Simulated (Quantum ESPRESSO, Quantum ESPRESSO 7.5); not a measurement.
# blue phosphorene, 1 layer, stepped through the field along the normal

Aim: how the results for blue phosphorene, 1 layer change with the field along the normal.

Method: plane-wave DFT, PBE, GBRV ultrasoft pseudopotentials (geometry by pw.x at PBE-D3(BJ), GBRV ultrasoft), in Quantum ESPRESSO 7.5.

## Step 1: Starting point

The cell holds 2 atoms: 2 P. Cell: a = 3.280 Å, b = 3.280 Å, c = 18.240 Å, α = 90.0°, β = 90.0°, γ = 120.0°. It derives from P. Vacuum lies along c.

Coordinates:

```cif
data_structure
_symmetry_space_group_name_H-M 'P 1'
_symmetry_Int_Tables_number 1
_cell_length_a 3.2800
_cell_length_b 3.2800
_cell_length_c 18.2400
_cell_angle_alpha 90.000
_cell_angle_beta 90.000
_cell_angle_gamma 120.000
_cell_volume 169.94
loop_
_atom_site_label
_atom_site_type_symbol
_atom_site_fract_x
_atom_site_fract_y
_atom_site_fract_z
_atom_site_occupancy
P1 P 0.66667 0.33333 0.46601 1
P2 P 0.33333 0.66667 0.53399 1
```

Set-up: Cell and atoms are relaxed without a field with a D3(BJ) correction and then held. Sawtooth field with dipole correction, 17 Å of vacuum in the starting cell, Fermi-Dirac smearing of 0.002 Ry; bands along a path at each field.

Members -0.05, 0.1, -0.1, 0.2, -0.2, 0.3 and -0.3 took the same steps and show in the table alone.

## Step 2: Variable-cell relaxation of the reference

What the set-up leaves free in this member is relaxed.

ref.relax.in

```
&control
  prefix = 'ref.relax'
  outdir = './out'
  pseudo_dir = './pseudo'
  nstep = 80
  forc_conv_thr = 0.0004
  calculation = 'vc-relax'
  etot_conv_thr = 1e-06
/
&system
  ibrav = 0
  nat = 2
  ntyp = 1
  ecutwfc = 50
  ecutrho = 250
  vdw_corr = 'grimme-d3'
  dftd3_version = 4
  occupations = 'smearing'
  smearing = 'fd'
  degauss = 0.004
/
&electrons
  conv_thr = 1e-09
  mixing_beta = 0.4
  electron_maxstep = 120
  mixing_mode = 'plain'
/
&ions
/
&cell
  cell_dofree = '2Dxy'
  press_conv_thr = 0.3
/
ATOMIC_SPECIES
  P   30.9738  p_pbe_v1.5.uspp.F.UPF
CELL_PARAMETERS angstrom
  3.28000000000000 0.00000000000000 0.00000000000000
  -1.64000000000000 2.84056332441296 0.00000000000000
  0.00000000000000 0.00000000000000 18.24000000000000
ATOMIC_POSITIONS crystal
  P   0.666666666700 0.333333333300 0.466008771930
  P   0.333333333300 0.666666666700 0.533991228070
K_POINTS automatic
  12 12 1 0 0 0
```

Run with:

```sh
OMP_NUM_THREADS=1 mpirun -n 4 pw.x -nk 4 -in ref.relax.in > ref.relax.out
```

Output:

```text
Program PWSCF v.7.5 starts
[citation notice left out]

     Parallel version (MPI & OpenMP), running on       4 processor cores
     Number of MPI processes:                 4
     Threads/MPI process:                     1

     MPI processes distributed on     1 nodes
[...]
Current dimensions of program PWSCF are:
     Max number of different atomic species (ntypx) = 10
     Max number of k-points (npk) =  40000
     Max angular momentum in pseudopotentials (lmaxx) =  4
     Message from routine setup:
     using ibrav=0 with symmetry is DISCOURAGED, use correct ibrav instead

     K-points division:     npool     =       4
     Subspace diagonalization in iterative solution of the eigenvalue problem:
     a serial algorithm will be used

     G-vector sticks info
     --------------------
     sticks:   dense  smooth     PW     G-vecs:    dense   smooth      PW
     Sum         661     517    163                76637    54623    9019

     Using Slab Decomposition

     bravais-lattice index     =            0
     lattice parameter (alat)  =       6.1983  a.u.
     unit-cell volume          =    1146.8319 (a.u.)^3
     number of atoms/cell      =            2
     number of atomic types    =            1
     number of electrons       =        10.00
     number of Kohn-Sham states=            9
     kinetic-energy cutoff     =      50.0000  Ry
     charge density cutoff     =     250.0000  Ry
     scf convergence threshold =      1.0E-09
     mixing beta               =       0.4000
     number of iterations used =            8  plain     mixing
     energy convergence thresh.=      1.0E-06
     force convergence thresh. =      4.0E-04
     press convergence thresh. =      3.0E-01
     Exchange-correlation=  SLA  PW   PBX  PBC
                           (   1   4   3   4   0   0   0)
     nstep                     =           80

     celldm(1)=   6.198302  celldm(2)=   0.000000  celldm(3)=   0.000000
     celldm(4)=   0.000000  celldm(5)=   0.000000  celldm(6)=   0.000000

     crystal axes: (cart. coord. in units of alat)
               a(1) = (   1.000000   0.000000   0.000000 )
               a(2) = (  -0.500000   0.866025   0.000000 )
               a(3) = (   0.000000   0.000000   5.560976 )

     reciprocal axes: (cart. coord. in units 2 pi/alat)
               b(1) = (  1.000000  0.577350 -0.000000 )
               b(2) = (  0.000000  1.154701  0.000000 )
               b(3) = (  0.000000 -0.000000  0.179825 )

     PseudoPot. # 1 for P  read from file:
     ./pseudo/p_pbe_v1.5.uspp.F.UPF
     Pseudo is Ultrasoft + core correction, Zval =  5.0
     Generated by new atomic code, or converted to UPF format
     Using radial grid of  903 points,  6 beta functions with:
                l(1) =   0
                l(2) =   0
                l(3) =   1
                l(4) =   1
                l(5) =   2
                l(6) =   2
     Q(r) pseudized with  8 coefficients,  rinner =    1.300   1.300   1.300
                                                       1.300   1.300

     atomic species   valence    mass     pseudopotential
     P                 5.00    30.97380     P ( 1.00)

     12 Sym. Ops., with inversion, found

   Cartesian axes

     site n.     atom                  positions (alat units)
         1        P      tau(   1) = (   0.5000000   0.2886751   2.5914634  )
         2        P      tau(   2) = (  -0.0000000   0.5773503   2.9695122  )

     --------------------------------------------
     DFT-D3 Dispersion Correction (3-body terms):
     --------------------------------------------
       Reference C6 values for interpolation:

         atom   Coordination number   C6
         P          0.000           383.38
         P          0.995           361.25
         P          2.010           351.11
         P          2.986           303.38

       Values used:

         atom   Coordination number  R0_AB[au]  C6      C8
         P          3.963            3.309    303.38  16807.04
         P          3.963            3.309    303.38  16807.04

         Molecular C6 ( Ry / a.u.^6 ) =      1213.51

     number of k points=    19  Fermi-Dirac smearing, width (Ry)=  0.0040
                       cart. coord. in units 2pi/alat
        k(    1) = (   0.0000000   0.0000000   0.0000000), wk =   0.0138889
        k(    2) = (   0.0000000   0.0962250   0.0000000), wk =   0.0833333
        k(    3) = (   0.0000000   0.1924501   0.0000000), wk =   0.0833333
        k(    4) = (   0.0000000   0.2886751   0.0000000), wk =   0.0833333
        k(    5) = (   0.0000000   0.3849002   0.0000000), wk =   0.0833333
        k(    6) = (   0.0000000   0.4811252   0.0000000), wk =   0.0833333
        k(    7) = (   0.0000000  -0.5773503   0.0000000), wk =   0.0416667
        k(    8) = (   0.0833333   0.1443376   0.0000000), wk =   0.0833333
        k(    9) = (   0.0833333   0.2405626   0.0000000), wk =   0.1666667
        k(   10) = (   0.0833333   0.3367877   0.0000000), wk =   0.1666667
[...]
k(   19) = (   0.3333333   0.5773503   0.0000000), wk =   0.0277778

     Dense  grid:    76637 G-vectors     FFT dimensions: (  32,  32, 180)

     Smooth grid:    54623 G-vectors     FFT dimensions: (  27,  27, 160)

     Estimated max dynamical RAM per process >     115.50 MB

     Estimated total dynamical RAM >     405.85 MB

     Initial potential from superposition of free atoms

     starting charge       9.9997, renormalised to      10.0000

     negative rho (up, down):  5.167E-05 0.000E+00
     Starting wfcs are    8 randomized atomic wfcs +    1 random wfcs

     total cpu time spent up to now is        0.8 secs

     per-process dynamical memory:    53.6 Mb

     Self-consistent Calculation

     iteration #  1     ecut=    50.00 Ry     beta= 0.40
     Davidson diagonalization with overlap
     ethr =  1.00E-02,  avg # of iterations =  4.8

     Threshold (ethr) on eigenvalues was too large:
     Diagonalizing with lowered threshold

     Davidson diagonalization with overlap
     ethr =  3.07E-04,  avg # of iterations =  3.0

     negative rho (up, down):  7.438E-06 0.000E+00

     total cpu time spent up to now is        2.2 secs

     total energy              =     -31.06402882 Ry
     estimated scf accuracy    <       0.03080969 Ry

     iteration #  2     ecut=    50.00 Ry     beta= 0.40
[...]
negative rho (up, down):  4.058E-05 0.000E+00

[...]
total energy              =     -31.06275287 Ry
     estimated scf accuracy    <       0.00890064 Ry

[...]
negative rho (up, down):  8.065E-05 0.000E+00

     total cpu time spent up to now is       16.0 secs

     total energy              =     -31.06349669 Ry
     estimated scf accuracy    <       0.00000030 Ry

[...]
iteration #  6     ecut=    50.00 Ry     beta= 0.40
[...]
negative rho (up, down):  8.040E-05 0.000E+00

[...]
End of self-consistent calculation

[...]
the Fermi energy is    -2.4017 ev

!    total energy              =     -31.06349672 Ry
     estimated scf accuracy    <          1.7E-12 Ry
     smearing contrib. (-TS)   =      -0.00000000 Ry
     internal energy E=F+TS    =     -31.06349672 Ry

     The total energy is F=E-TS. E is the sum of the following terms:
     one-electron contribution =    -146.79483592 Ry
     hartree contribution      =      74.81954097 Ry
     xc contribution           =     -11.76968308 Ry
     ewald contribution        =      52.71257407 Ry
     DFT-D3 Dispersion         =      -0.03109276 Ry

     convergence has been achieved in   6 iterations

     negative rho (up, down):  8.040E-05 0.000E+00

     Forces acting on atoms (cartesian axes, Ry/au):

     atom    1 type  1   force =     0.00000000    0.00000000   -0.00048208
     atom    2 type  1   force =    -0.00000000   -0.00000000    0.00048208

     Total force =     0.000682     Total SCF correction =     0.000002

     Computing stress (Cartesian axis) and pressure

     negative rho (up, down):  8.040E-05 0.000E+00
          total   stress  (Ry/bohr**3)                   (kbar)     P=       -2.10
  -0.00002182  -0.00000000   0.00000000           -3.21       -0.00        0.00
   0.00000000  -0.00002182   0.00000000            0.00       -3.21        0.00
   0.00000000   0.00000000   0.00000085            0.00        0.00        0.13

     Energy error            =      3.9E-05 Ry
     Gradient error          =      4.8E-04 Ry/Bohr
     Cell gradient error     =      3.2E+00 kbar

     number of scf cycles    =   3
     number of bfgs steps    =   2

     enthalpy           old  =     -31.0634576884 Ry
     enthalpy           new  =     -31.0634967240 Ry

     CASE: enthalpy          _new < enthalpy          _old

     new trust radius        =       0.0074998418 bohr
     new conv_thr            =            1.2E-11 Ry

     new unit-cell volume =   1141.06683 a.u.^3 (   169.08866 Ang^3 )
     density =      0.60836 g/cm^3

CELL_PARAMETERS (angstrom)
   3.271745450  -0.000000000   0.000000000
  -1.635872725   2.833414675   0.000000000
   0.000000000   0.000000000  18.240000000

ATOMIC_POSITIONS (crystal)
P                0.6666666667        0.3333333333        0.4660124989
P                0.3333333333        0.6666666667        0.5339875011

[...]
NEW-OLD atomic charge density approx. for the potential
     New effective cutoffs (rho, wfc):  251.00   50.25

     negative rho (up, down):  8.139E-05 0.000E+00

     total cpu time spent up to now is       20.8 secs

     per-process dynamical memory:    58.1 Mb

[...]
!    total energy              =     -31.06354800 Ry
[...]
Total force =     0.000961     Total SCF correction =     0.000003
[...]
number of bfgs steps    =   3
[...]
new trust radius        =       0.0112497627 bohr
[...]
!    total energy              =     -31.06360852 Ry
[...]
Total force =     0.000996     Total SCF correction =     0.000004
[...]
number of bfgs steps    =   4
[...]
new trust radius        =       0.0168746441 bohr
[...]
!    total energy              =     -31.06366137 Ry
[...]
Total force =     0.000684     Total SCF correction =     0.000004
[...]
number of bfgs steps    =   5
[...]
new trust radius        =       0.0106441455 bohr
[...]
!    total energy              =     -31.06367078 Ry
[...]
Total force =     0.000213     Total SCF correction =     0.000005
[...]
number of bfgs steps    =   6
[...]
new trust radius        =       0.0001223881 bohr
[...]
!    total energy              =     -31.06367081 Ry
[...]
Total force =     0.000091     Total SCF correction =     0.000001
[...]
Self-consistent Calculation

     iteration #  1     ecut=    50.00 Ry     beta= 0.40
     Davidson diagonalization with overlap
     c_bands:  2 eigenvalues not converged
     c_bands:  1 eigenvalues not converged
     ethr =  1.00E-06,  avg # of iterations = 18.4

     negative rho (up, down):  7.092E-06 0.000E+00

     total cpu time spent up to now is       56.2 secs

     total energy              =     -31.06438010 Ry
     estimated scf accuracy    <       0.03229553 Ry

[...]
iteration # 10     ecut=    50.00 Ry     beta= 0.40
[...]
negative rho (up, down):  7.707E-05 0.000E+00

[...]
End of self-consistent calculation

          k = 0.0000 0.0000 0.0000 (  6617 PWs)   bands (ev):

   -17.5846  -9.8198  -3.8206  -3.3812  -3.3812   0.6537   0.6537   0.6600
     2.0002

          k = 0.0000 0.0970 0.0000 (  6666 PWs)   bands (ev):

   -17.4705  -9.7398  -4.2813  -3.7515  -3.6382   0.3458   0.9800   1.5020
     2.1530

          k = 0.0000 0.1940 0.0000 (  6706 PWs)   bands (ev):

   -17.1302  -9.5416  -5.9118  -4.1902  -3.5738  -0.3438   1.6300   2.3710
     2.5871

          k = 0.0000 0.2911 0.0000 (  6726 PWs)   bands (ev):

   -16.5721  -9.5050  -7.2735  -4.7571  -3.4192  -1.0385   1.7113   2.0707
     3.1225

          k = 0.0000 0.3881 0.0000 (  6746 PWs)   bands (ev):

   -15.8181 -10.3600  -7.4636  -5.2086  -3.6188  -1.3831   0.7637   2.1570
     3.9187

          k = 0.0000 0.4851 0.0000 (  6738 PWs)   bands (ev):

   -14.9449 -11.6287  -6.9103  -5.4930  -4.2735  -1.3451   0.2634   2.1014
     3.3780

[...]
the Fermi energy is    -2.3608 ev

!    total energy              =     -31.06366976 Ry
     estimated scf accuracy    <          2.0E-12 Ry
     smearing contrib. (-TS)   =      -0.00000000 Ry
     internal energy E=F+TS    =     -31.06366976 Ry

     The total energy is F=E-TS. E is the sum of the following terms:
     one-electron contribution =    -148.64840442 Ry
     hartree contribution      =      75.76345543 Ry
     xc contribution           =     -11.78334000 Ry
     ewald contribution        =      53.63614006 Ry
     DFT-D3 Dispersion         =      -0.03152082 Ry

     convergence has been achieved in  10 iterations

     negative rho (up, down):  7.707E-05 0.000E+00

     Forces acting on atoms (cartesian axes, Ry/au):

     atom    1 type  1   force =    -0.00000000   -0.00000000   -0.00006403
     atom    2 type  1   force =     0.00000000    0.00000000    0.00006403

     Total force =     0.000091     Total SCF correction =     0.000001

     Computing stress (Cartesian axis) and pressure

     negative rho (up, down):  7.707E-05 0.000E+00
          total   stress  (Ry/bohr**3)                   (kbar)     P=        0.01
   0.00000007   0.00000000   0.00000000            0.01        0.00        0.00
   0.00000000   0.00000007   0.00000000            0.00        0.01        0.00
   0.00000000   0.00000000  -0.00000000            0.00        0.00       -0.00

[...]
=------------------------------------------------------------------------------=
   JOB DONE.
=------------------------------------------------------------------------------=
```

The job ended after 65 s (4 MPI ranks of Arm Neoverse V1, shared host; peak memory 0.58 GiB).

The steps of the relaxation:

```csv
step,energy less that of the first step (eV),largest force (eV/Å),volume (Å³)
1,0.0000,0.0140,169.94
2,-0.0005,0.0032,169.71
3,-0.0011,0.0124,169.46
4,-0.0018,0.0175,169.09
5,-0.0026,0.0181,168.53
6,-0.0033,0.0124,167.68
7,-0.0034,0.0039,167.15
8,-0.0034,0.0017,167.16
9,-0.0034,0.0016,167.16
```

```csv
cell as run,before,after,change
a (Å),3.280,3.253,-0.8 %
b (Å),3.280,3.253,-0.8 %
```

The relaxed structure:

```
CELL_PARAMETERS angstrom
3.25303 0.00000 0.00000
-1.62651 2.81721 0.00000
0.00000 0.00000 18.24000
ATOMIC_POSITIONS crystal
P 0.66667 0.33333 0.46587
P 0.33333 0.66667 0.53413
```

 The last row is no step: it is a fresh SCF in the final cell with a new plane-wave basis, +0 meV from the row before.

This step gave:

| Quantity | Value |
| --- | --- |
| free energy | -422.6428 eV |
| Fermi energy | -2.361 eV |

(Part 1 of 4 ends here.)

[Logs are printed without paths, hosts, clocks, repeated set-up lines and the standing remarks that a program may print on its own settings, such as how far it seeks lower states.]

[Hosts, paths, dates, database ids (printed as entryN), source tags and the programs' standing remarks are cut or masked in the printed files.]

[Maps of the electrostatic potential energy from the unnamed code leave out the sawtooth potential of an applied field or a dipole correction, so their vacuum need not be flat; planar profiles and work functions include it.]
